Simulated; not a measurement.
**Ti3AlN: one candidate of a structure search**

Aim: relax a trial structure of Ti3AlN and see where it ends.

Computed with an electronic-structure code (DFT PBE, scalar-relativistic, plane waves, PAW, unless a step's input says otherwise).

### 1 The structure to begin with

Symmetry: Pm-3m, No. 221, cubic system. Conventional cell: a = 4.113 Å, b = 4.113 Å, c = 4.113 Å, α = 90.00°, β = 90.00°, γ = 90.00°. Ti (site symmetry 4/mmm) has 2 Al at 2.06 Å and 8 Ti at 2.91 Å and 4 N at 2.91 Å as nearest neighbours. Around Al (site symmetry m-3m) lie 6 Ti at 2.06 Å. Around N (site symmetry m-3m) lie 12 Ti at 2.91 Å.

Structure file:

```cif
data_structure
_symmetry_space_group_name_H-M 'P 1'
_symmetry_Int_Tables_number 1
_cell_length_a 4.1131
_cell_length_b 4.1131
_cell_length_c 4.1131
_cell_angle_alpha 90.000
_cell_angle_beta 90.000
_cell_angle_gamma 90.000
_cell_volume 69.58
loop_
_atom_site_label
_atom_site_type_symbol
_atom_site_fract_x
_atom_site_fract_y
_atom_site_fract_z
_atom_site_occupancy
Ti1 Ti 0.50000 0.00000 0.00000 1
Ti2 Ti 0.00000 0.50000 0.00000 1
Ti3 Ti 0.00000 0.00000 0.50000 1
Al1 Al 0.00000 0.00000 0.00000 1
N1 N 0.50000 0.50000 0.50000 1
```

A structure generator made this guess: random cell by space group and Wyckoff sites (Pm-3m, No. 221). The dimensions are guesses.

### 2 A first look at the guess

Contents of input.yaml:

```yaml
crystal:
  lattice:
    - [4.11306619, 0.0, 0.0]
    - [0.0, 4.11306619, 0.0]
    - [0.0, 0.0, 4.11306619]
  atoms:
    - { symbol: Ti, position: [0.5, 0.0, 0.0], spin: 1.0 }
    - { symbol: Ti, position: [0.0, 0.5, 0.0], spin: 1.0 }
    - { symbol: Ti, position: [0.0, 0.0, 0.5], spin: 1.0 }
    - { symbol: Al, position: [0.0, 0.0, 0.0] }
    - { symbol: "N", position: [0.5, 0.5, 0.5] }
basis:
  ecutwfc: 420
kpoints:
  mp_grid: { grid: [4, 4, 4] }
hamiltonian:
  xc: pbe
scf:
  occupations: { method: gaussian, width: 0.1 }
  lower_state_search: "off"
output:
  forces: true
  stress: true
  eigenvalues: true
  populations: true
magnetization:
  spin_polarized: true
```

Run with:

```sh
> dft run input.yaml --threads 1 --pin off --max-ram 2560MiB --backend cpu --events-out ev --progress --plain --runs-dir out
```

Log, cut to the lines that bear on the results:

```text
[...]
SCF converged after 17 iterations
Magnetization: 0.6062 μB (22.3031 up, 21.6969 down)
Absolute magnetization: 0.6584 μB (∫|ρ↑−ρ↓|, with the PAW one-centre terms)
Spin contamination: 0.0075 ħ² per cell (⟨S²⟩ above its minimum at these occupations)
Per-site moments (μB) at R_I (Å): [(0.10896629596777081, 0.8483199016874998), (0.10896629596777087, 0.8483199016874998), (0.10896629596777083, 0.8483199016874998), (0.0024746963639065583, 0.8483199016874998), (-0.023482143578834172, 1.199705510197473)]
Free energy (F): -8408.475274 eV
[...]
E sigma→0 (E₀):  -8408.460364 eV
Entropy (-TS):   -0.029821 eV (-5.964 meV/atom)
Fermi energy:    12.638725 eV
[...]
--- Forces (eV/Å), atoms counted from 1 ---
  atom   1  Ti     0.00000000    -0.00000000     0.00000000
  atom   2  Ti     0.00000000     0.00000000     0.00000000
  atom   3  Ti     0.00000000     0.00000000     0.00000000
  atom   4  Al    -0.00000000    -0.00000000    -0.00000000
  atom   5  N     -0.00000000    -0.00000000    -0.00000000
[...]
--- Stress (GPa, compression-positive) ---
       45.439942       0.000000       0.000000
       -0.000000      45.439942       0.000000
        0.000000       0.000000      45.439942
  P = ⅓ Tr σ = 45.4399 GPa (454.399 kbar)
--- Band table (eV; the first three rows and the last of 20) ---
[...]
--- Löwdin populations: 5 sites ---
  site symbol       q [e]    m [muB]
     0     Ti     11.5107     0.1980
     1     Ti     11.5107     0.1980
     2     Ti     11.5107     0.1980
     3     Al      3.3072     0.0213
     4      N      5.7938    -0.0267
  spilling = 0.008339 (of n_electrons = 44.000000)
```

It took 3.2 s on 1 thread of Intel Xeon 6975P-C (Granite Rapids), shared host; peak memory 0.38 GiB.

Per atom:

```
atom  moment in the atom's sphere (μB)  Löwdin electrons
 Ti1                              0.11             11.51
 Ti2                              0.11             11.51
 Ti3                              0.11             11.51
 Al4                              0.00              3.31
  N5                             -0.02              5.79
```

The Löwdin counts miss 0.37 of the 44 electrons, which the atomic orbitals do not span, so they are no charges.

Read-out: pressure 45.4 GPa, largest force 0.00 eV/Å, gap on this mesh none (metal). A cheap, loose relaxation comes first.

### 3 Coarse relaxation

Changes to input.yaml since step 2:

```diff
@@ -27 +27,6 @@
   spin_polarized: true
+relax:
+  adjacent_minimum: "off"
+  f_tol: 0.04
+  max_steps: 70
+  cell: { stress_tol: 0.4 }
```

Run with:

```sh
> dft run input.yaml --threads 1 --pin off --max-ram 2560MiB --backend cpu --events-out ev --progress --plain --runs-dir out
```

Log:

```text
Warning: RAYON_NUM_THREADS=1 ignored (pool sized by the plan → 1); use --threads N
Engine: dft, x86_64-unknown-linux-gnu
Pseudopotentials: kind: paw
Pseudopotential: Ti, paw, valence charge 12, recommended cutoff 420 eV (normal), Ti.paw
Pseudopotential: Al, paw, valence charge 3, recommended cutoff 420 eV (normal), Al.paw
Pseudopotential: N, paw, valence charge 5, recommended cutoff 420 eV (normal), N.paw
Functional definition: PBE
  parameter kappa = 0.804
  parameter beta = 0.06672455060314922
  exchange = pbe_x(kappa = kappa, mu = beta*pi^2/3)
  correlation = pbe_c(beta = beta)
Crystal: 5 atoms, lattice volume = 69.582 Å³
Basis set: ecut = 420 eV, 1357 PW (Γ), exchange–correlation on 60×60×60 points (8 copies of the dense FFT grid, shifted against one another)
Bands: 29, of which v1, the nominal top of the filled ones, is band 22 counted from 1 (21 counted from 0)
Symmetry: 48 space group operations
Space group: Pm-3m (ITA 221), of the structure as read, at distance tolerance 4.1e-5 Å
Magnetic group: BNS 221.92 (UNI 1594), of the structure as read, at distance tolerance 4.1e-5 Å
k-points: 10 of 64
Non-local potential: Ti, projectors of the file, l = 0: 3, l = 1: 2, l = 2: 3, l = 3: 1
Non-local potential: Al, projectors of the file, l = 0: 2, l = 1: 2, l = 2: 1
Non-local potential: N, projectors of the file, l = 0: 2, l = 1: 2, l = 2: 1
PAW form: soft (Blöchl's): semilocal exchange-correlation on the pseudo side does not see the compensation charge
PAW one-centre angular grid: Ti, 590 points (default); XC on 64 Gauss nodes
PAW one-centre angular grid: Al, 110 points (default); XC on 64 Gauss nodes
PAW one-centre angular grid: N, 110 points (default); XC on 64 Gauss nodes
Initial density: superposition of atomic densities (chi_scale 0.1, normalization cell, long waves kept (reshape's long-wave potential 0.01 eV rms))
Starting moments: Σ|m| = 3 μB on 3 of 5 sites
Initial wavefunctions: pseudopotential atomic-orbital guess
Functional: x = pbe(κ = 0.804, μ = 0.2195149727645171), c = pbe(β = 0.06672455060314922)
SCF iter   1: F=—  HF=-8419.367744 eV  |F-HF|=—  |Δ(HF+E_count)|=         —  Δρ=1.22e-1 (↑1.02e-1 ↓1.22e-1)  dr2=7.06e1  dr2_m=7.69e-1  M=1.345 μB ∫|m|=1.414 μB  β_m=0.30  ethr=3.10e-3  ⟨swp⟩=4.9  Hψ=2265  notcnv=0
preconditioner: auto → Kerker (q_TF=auto, 2.528 Å⁻¹)  [metal: Δε(μ)=0.005 eV  Ē_g=4.572 eV  σ=0.100 eV  W_gap=0.03  n_scr=18 (ndim 8)  ℏωp=19.9 eV  f_vac=0.000  D(μ)=7.83/eV (n_scr^D=92)]
spin=Collinear: Kerker preconditioning applied to the charge; magnetization (m = ρ↑ − ρ↓) channel mixes plain (no charge-response kernel on spin).
SCF iter   2: F=—  HF=-8411.021736 eV  |F-HF|=—  |Δ(HF+E_count)|=    8.35e0  Δρ=4.99e-2 (↑4.99e-2 ↓4.75e-2)  dr2=9.42e0  dr2_m=6.42e-1  M=0.943 μB ∫|m|=1.127 μB  β_m=0.30  ethr=3.10e-3  ⟨swp⟩=4.4  Hψ=1456  notcnv=0  defer=24
SCF iter   3: F=—  HF=-8409.595793 eV  |F-HF|=—  |Δ(HF+E_count)|=    1.43e0  Δρ=3.51e-2 (↑3.51e-2 ↓3.41e-2)  dr2=3.71e0  dr2_m=3.57e-1  M=0.891 μB ∫|m|=1.046 μB  β_m=0.30  ethr=3.10e-3  ⟨swp⟩=2.5  Hψ=1045  notcnv=0  defer=23
SCF iter   4: F=—  HF=-8408.517030 eV  |F-HF|=—  |Δ(HF+E_count)|=    1.08e0  Δρ=2.19e-2 (↑1.36e-2 ↓2.19e-2)  dr2=3.40e-1  dr2_m=1.47e-1  M=1.084 μB ∫|m|=1.198 μB  β_m=0.30  ethr=3.10e-3  ⟨swp⟩=3.4  Hψ=1179  notcnv=0  defer=25
SCF iter   5: F=—  HF=-8408.466665 eV  |F-HF|=—  |Δ(HF+E_count)|=   5.04e-2  Δρ=1.39e-2 (↑1.39e-2 ↓1.39e-2)  dr2=9.56e-2  dr2_m=9.56e-2  M=1.008 μB ∫|m|=1.108 μB  β_m=0.30  ethr=7.74e-4  ⟨swp⟩=2.7  Hψ=906  notcnv=0  defer=21
SCF iter   6: F=—  HF=-8408.453651 eV  |F-HF|=—  |Δ(HF+E_count)|=   1.30e-2  Δρ=1.24e-2 (↑1.24e-2 ↓8.70e-3)  dr2=2.67e-2  dr2_m=6.43e-2  M=0.921 μB ∫|m|=1.018 μB  β_m=0.30  ethr=2.17e-4  ⟨swp⟩=2.0  Hψ=877  notcnv=0  defer=21
SCF iter   7: F=—  HF=-8408.457888 eV  |F-HF|=—  |Δ(HF+E_count)|=   4.24e-3  Δρ=8.20e-3 (↑8.02e-3 ↓8.20e-3)  dr2=5.87e-3  dr2_m=4.08e-2  M=0.851 μB ∫|m|=0.954 μB  β_m=0.30  ethr=6.06e-5  ⟨swp⟩=2.3  Hψ=975  notcnv=0  defer=21
Mixer restart at iter 7: flushing history
spin-set hold released at iteration 7 (site moments contracting): the magnetisation degrees of freedom join the quasi-Newton model from the next iteration; the mixer history was flushed
SCF iter   8: F=—  HF=-8408.463887 eV  |F-HF|=—  |Δ(HF+E_count)|=   6.00e-3  Δρ=6.53e-3 (↑6.53e-3 ↓6.25e-3)  dr2=1.22e-3  dr2_m=2.57e-2  M=0.808 μB ∫|m|=0.907 μB  β_m=0.65  ethr=1.33e-5  ⟨swp⟩=2.0  Hψ=648  notcnv=0  defer=21
SCF iter   9: F=—  HF=-8408.477521 eV  |F-HF|=—  |Δ(HF+E_count)|=   1.36e-2  Δρ=3.08e-3 (↑2.21e-3 ↓3.08e-3)  dr2=2.44e-2  dr2_m=7.21e-4  M=0.678 μB ∫|m|=0.767 μB  β_m=0.53  ethr=2.76e-6  ⟨swp⟩=3.1  Hψ=1144  notcnv=0  defer=21
SCF iter  10: F=—  HF=-8408.474966 eV  |F-HF|=—  |Δ(HF+E_count)|=   2.56e-3  Δρ=3.99e-4 (↑3.88e-4 ↓3.99e-4)  dr2=1.38e-5  dr2_m=9.51e-5  M=0.655 μB ∫|m|=0.732 μB  β_m=0.77  ethr=2.76e-6  ⟨swp⟩=3.2  Hψ=1073  notcnv=0  defer=20
SCF iter  11: F=—  HF=-8408.475080 eV  |F-HF|=—  |Δ(HF+E_count)|=   1.14e-4  Δρ=3.08e-4 (↑2.86e-4 ↓3.08e-4)  dr2=7.19e-6  dr2_m=5.54e-5  M=0.644 μB ∫|m|=0.714 μB  β_m=0.88  ethr=3.14e-8  ⟨swp⟩=2.8  Hψ=1169  notcnv=0  defer=19
SCF iter  12: F=—  HF=-8408.475254 eV  |F-HF|=—  |Δ(HF+E_count)|=   1.74e-4  Δρ=1.11e-4 (↑8.72e-5 ↓1.11e-4)  dr2=2.55e-6  dr2_m=5.76e-6  M=0.619 μB ∫|m|=0.676 μB  β_m=0.94  ethr=1.63e-8  ⟨swp⟩=3.0  Hψ=1163  notcnv=0  defer=19
SCF iter  13: F=—  HF=-8408.475273 eV  |F-HF|=—  |Δ(HF+E_count)|=   1.92e-5  Δρ=4.05e-5 (↑4.05e-5 ↓2.71e-5)  dr2=1.82e-6  dr2_m=3.73e-7  M=0.609 μB ∫|m|=0.662 μB  β_m=0.96  ethr=5.80e-9  ⟨swp⟩=3.0  Hψ=1139  notcnv=0  defer=19
SCF iter  14: F=—  HF=-8408.475274 eV  |F-HF|=—  |Δ(HF+E_count)|=   1.01e-6  Δρ=1.16e-5 (↑9.51e-6 ↓1.16e-5)  dr2=2.90e-7  dr2_m=9.74e-9  M=0.607 μB ∫|m|=0.658 μB  β_m=0.96  ethr=4.13e-9  ⟨swp⟩=2.0  Hψ=965  notcnv=0  defer=19
iter 15 did not close the SCF: its close was put off for a magnetic moment that had not settled (scf_convergence_deferred on its scf_iter line)
SCF iter  15: F=-8408.475274 eV  HF=-8408.475274 eV  |F-HF|=2.40e-9  |Δ(HF+E_count)|=   2.18e-9  Δρ=3.25e-6 (↑3.25e-6 ↓2.37e-6)  dr2=1.62e-8  dr2_m=2.73e-9  M=0.606 μB ∫|m|=0.658 μB  β_m=0.98  ethr=2.27e-10  ⟨swp⟩=8.9  Hψ=2569  notcnv=0
iter 16 did not close the SCF: its close was put off for a magnetic moment that had not settled (scf_convergence_deferred on its scf_iter line)
SCF iter  16: F=-8408.475274 eV  HF=-8408.475274 eV  |F-HF|=6.98e-10  |Δ(HF+E_count)|=   6.16e-9  Δρ=1.23e-6 (↑9.85e-7 ↓1.23e-6)  dr2=2.15e-10  dr2_m=7.48e-10  M=0.606 μB ∫|m|=0.658 μB  β_m=0.99  ethr=3.67e-11  ⟨swp⟩=1.0  Hψ=1563  notcnv=0
SCF iter  17: F=-8408.475274 eV  HF=-8408.475274 eV  |F-HF|=3.64e-12  |Δ(HF+E_count)|=   2.36e-9  Δρ=2.51e-7 (↑2.51e-7 ↓2.18e-7)  dr2=3.85e-11  dr2_m=3.10e-11  M=0.606 μB ∫|m|=0.658 μB  ethr=1.00e-12  ⟨swp⟩=1.0  Hψ=1687  notcnv=0
SCF 1 converged in 17 iterations: F = -8408.475274 eV  dr2 = 3.85e-11
relax step   1: F+E_penalty+E_count = -8408.47527441 eV  Δ(F+E_penalty+E_count) = +0.000e0 eV  max|allowed force component| = 5.680e-29 eV/Å  Δτ_max = 0.0000 Å  P = +45.440 GPa  Ω = 69.582 Å³  (17 SCF iters, dr2 threshold 1.00e-7 eV, accepted)
[... from here on, the SCF cycles and remarks between the steps are left out ...]
relax step   2: F+E_penalty+E_count = -8410.63744019 eV  Δ(F+E_penalty+E_count) = -2.162e0 eV  max|allowed force component| = 7.034e-30 eV/Å  Δτ_max = 0.0000 Å  P = +21.613 GPa  Ω = 80.263 Å³  energy of the carried Pulay correction = -9.772e-3 eV  (12 SCF iters, dr2 threshold 5.00e-7 eV, accepted)
relax step   3: F+E_penalty+E_count = -8411.58724476 eV  Δ(F+E_penalty+E_count) = -9.498e-1 eV  max|allowed force component| = 1.983e-29 eV/Å  Δτ_max = 0.0000 Å  P = +5.990 GPa  Ω = 91.984 Å³  energy of the carried Pulay correction = -1.902e-2 eV  (15 SCF iters, dr2 threshold 5.00e-7 eV, accepted)
relax step   4: F+E_penalty+E_count = -8411.69146382 eV  Δ(F+E_penalty+E_count) = -1.042e-1 eV  max|allowed force component| = 1.223e-29 eV/Å  Δτ_max = 0.0000 Å  P = +0.497 GPa  Ω = 97.429 Å³  energy of the carried Pulay correction = -2.289e-2 eV  (11 SCF iters, dr2 threshold 5.00e-7 eV, accepted)
relax step   5: F+E_penalty+E_count = -8411.69192966 eV  Δ(F+E_penalty+E_count) = -4.658e-4 eV  max|allowed force component| = 7.714e-30 eV/Å  Δτ_max = 0.0000 Å  P = +0.009 GPa  Ω = 97.953 Å³  energy of the carried Pulay correction = -2.325e-2 eV  (8 SCF iters, dr2 threshold 5.00e-7 eV, accepted)
relax step   6: F+E_penalty+E_count = -8411.86795256 eV  Δ(F+E_penalty+E_count) = -1.760e-1 eV  max|allowed force component| = 6.094e-30 eV/Å  Δτ_max = 0.0000 Å  P = +2.580 GPa  Ω = 97.953 Å³  stress off target by 2.58e0 GPa  SCF on the basis re-selected at this cell (its energy is not comparable with the rows above)  (8 SCF iters)
relax step   7: F+E_penalty+E_count = -8411.89395977 eV  Δ(F+E_penalty+E_count) = -2.601e-2 eV  max|allowed force component| = 1.816e-29 eV/Å  Δτ_max = 0.0000 Å  P = +0.674 GPa  Ω = 100.766 Å³  energy of the carried Pulay correction = -2.158e-3 eV  (9 SCF iters, dr2 threshold 5.00e-7 eV, accepted)
relax step   8: F+E_penalty+E_count = -8411.89530632 eV  Δ(F+E_penalty+E_count) = -1.347e-3 eV  max|allowed force component| = 3.103e-30 eV/Å  Δτ_max = 0.0000 Å  P = +0.042 GPa  Ω = 101.800 Å³  energy of the carried Pulay correction = -3.104e-3 eV  (10 SCF iters, dr2 threshold 5.00e-7 eV, accepted)
relax step   9: F+E_penalty+E_count = -8411.89844789 eV  Δ(F+E_penalty+E_count) = -3.142e-3 eV  max|allowed force component| = 1.435e-29 eV/Å  Δτ_max = 0.0000 Å  P = +0.032 GPa  Ω = 101.800 Å³  stress off target by 3.21e-2 GPa  SCF on the basis re-selected at this cell (its energy is not comparable with the rows above)  (5 SCF iters)
basis re-selected at this cell: Δ(F+E_penalty+E_count) = -3.142e-3 eV, ΔP = -0.010 GPa vs the last step (what re-selecting the basis moved, of the pressure what is left beyond the Pulay correction that the steps carried, after the strain that the cell walked since its last selection, with what the two solves' SCF thresholds leave and, on support functions, any second-order correction that the steps lacked; it is no measure of the basis error at this ecutwfc). This SCF's stress stands 3.21e-2 GPa from its target on what of the cell is left free (relax.cell.stress_tol is 4.00e-1 GPa) and its largest allowed force component is 1.44e-29 eV/Å (relax.f_tol is 4.00e-2 eV/Å): within both
SCF converged after 5 iterations
Magnetization: 2.5208 μB (23.2604 up, 20.7396 down)
Absolute magnetization: 3.4142 μB (∫|ρ↑−ρ↓|, with the PAW one-centre terms)
Spin contamination: 0.1244 ħ² per cell (⟨S²⟩ above its minimum at these occupations)
Per-site moments (μB) at R_I (Å): [(0.5794030490973374, 0.9630382173460491), (0.5794030490973383, 0.9630382173460489), (0.5794030490973378, 0.9630382173460491), (-0.0008396429302724733, 0.9630382173460489), (-0.4340823332440507, 1.3619417080543907)]
Free energy (F): -8411.898448 eV
Harris-Foulkes:  -8411.898448 eV  (|F-HF|=2.52e-9)
Internal energy: -8411.876979 eV  (E = F + TS)
E sigma→0 (E₀):  -8411.887713 eV
Entropy (-TS):   -0.021469 eV (-4.294 meV/atom)
Fermi energy:    7.575429 eV
--- Per-component energies (eV) ---
  E_band       = -673.623763
  E_kinetic    = 952.863302
  E_local      = -3529.651497  (includes V_loc(G=0)·N_el)
  E_nonlocal   = 90.486360
  E_hartree    = 1405.231388
  E_xc         = -384.796116
  E_vxc        = -460.764877  (∫ρ·V_xc dr)
  E_paw        = -3738.792211  (= ΣΔE_a)
  E_vpaw       = -537.021857  (= ΣTr[D̂ρ^β])
  E_aug_tail   = 0.000427  (compensation charges beyond the density's cutoff)
  E_ewald      = -3207.218633
  E_smearing   = -0.021469  (= −TS)
  E_closure    = -0.000000  (closes the sum)
  Σ components = -8411.898448   (vs F -8411.898448, Δ=0.00e0)
--- Forces (eV/Å), atoms counted from 1 ---
  atom   1  Ti    -0.00000000     0.00000000    -0.00000000
  atom   2  Ti     0.00000000    -0.00000000     0.00000000
  atom   3  Ti    -0.00000000     0.00000000    -0.00000000
  atom   4  Al    -0.00000000    -0.00000000     0.00000000
  atom   5  N      0.00000000    -0.00000000    -0.00000000
  max |Σ_I F_I| component: 1.77e-29 eV/Å
--- Stress (GPa, compression-positive) ---
        0.032127      -0.000000      -0.000000
       -0.000000       0.032127       0.000000
       -0.000000       0.000000       0.032127
  P = ⅓ Tr σ = 0.0321 GPa (0.321 kbar)
--- Band table (eV; the first three rows and the last of 20) ---
  k-point 0 ↑: bands = ["-49.9857", "-49.9603", "-49.9603", "-26.3425", "-26.3425", "-26.3425", "-26.3025", "-26.3025", "-26.3025", "-26.0954", "-26.0954", "-26.0954", "-4.2657", "0.5789", "6.1005", "6.1005", "6.1005", "6.2038", "6.2575", "6.2575", "6.2575", "6.4932", "6.4932", "8.2364", "8.2364", "8.5242", "8.5242", "8.5242", "8.7685"]
[... 3 lines left out ...]
--- Relaxed structure (7 steps of the walk, 7 accepted, 2 SCFs on fresh bases) ---
  F+E_penalty+E_count = -8411.89844789 eV   max|allowed force component| = 1.435e-29 eV/Å   (the final SCF, on the basis selected at the relaxed cell)
  cell:  # Å, volume = 101.8002 Å³
    - [4.669276205314177, -3.787662223961564e-33, -8.987673073807101e-34]
    - [3.2098832406453932e-34, 4.669276205314176, -5.135813185032628e-34]
    - [-8.987673073807101e-34, -5.135813185032628e-34, 4.669276205314177]
  atoms:
    - { symbol: Ti, position: [0.5, -2.9343464041891584e-34, 1.6232554576371797e-34] }
    - { symbol: Ti, position: [2.3100173820196e-34, 0.5, 6.243290221649055e-36] }
    - { symbol: Ti, position: [3.558675426358431e-34, 1.872987066504744e-35, 0.5] }
    - { symbol: Al, position: [-1.2049550127850547e-33, 4.557601861829213e-34, -5.618961199517319e-35] }
    - { symbol: N, position: [0.5, 0.5, 0.5] }
--- Löwdin populations: 5 sites ---
  site symbol       q [e]    m [muB]
     0     Ti     11.3206     0.9544
     1     Ti     11.3206     0.9544
     2     Ti     11.3206     0.9544
     3     Al      3.8682     0.0064
     4      N      5.7709    -0.4800
  spilling = 0.009069 (of n_electrons = 44.000000)
```

It took 23 s on 1 thread of Intel Xeon 6975P-C (Granite Rapids), shared host; peak memory 0.43 GiB.

The steps of the relaxation:

| step | E - E(step 1) (eV/cell) | largest force component (eV/Å) | pressure (GPa) | volume (Å³) |
| --- | --- | --- | --- | --- |
| 1 | 0.0000 | 0.0000 | 45.44 | 69.58 |
| 2 | -2.1622 | 0.0000 | 21.61 | 80.26 |
| 3 | -3.1120 | 0.0000 | 5.99 | 91.98 |
| 4 | -3.2162 | 0.0000 | 0.50 | 97.43 |
| 5 | -3.2167 | 0.0000 | 0.01 | 97.95 |
| 6 | -3.3927 | 0.0000 | 2.58 | 97.95 |
| 7 | -3.4187 | 0.0000 | 0.67 | 100.77 |
| 8 | -3.4200 | 0.0000 | 0.04 | 101.80 |
| 9 | -3.4232 | 0.0000 | 0.03 | 101.80 |

Step 1 is the start. Steps 6, 9 each repeat the geometry before them on a plane-wave basis chosen anew, so the energy can jump there without any move.

|  | before | after | change |
| --- | --- | --- | --- |
| a (Å) | 4.113 | 4.669 | +13.5 % |
| b (Å) | 4.113 | 4.669 | +13.5 % |
| c (Å) | 4.113 | 4.669 | +13.5 % |
| volume (Å³/atom) | 13.92 | 20.36 | +46.3 % |
| shortest distance (Å) | 2.057 | 2.335 | +13.5 % |
| space group (0.01 Å) | Pm-3m | Pm-3m | same |

The run keeps the 48 symmetry operations of the start, so it could not have lowered the symmetry.

By site:

```
atom  moment in the atom's sphere (μB)  Löwdin electrons
 Ti1                              0.58             11.32
 Ti2                              0.58             11.32
 Ti3                              0.58             11.32
 Al4                              0.00              3.87
  N5                             -0.43              5.77
```

The Löwdin counts miss 0.40 of the 44 electrons, which the atomic orbitals do not span, so they are no charges.

(Continued in part 2 of 2.)
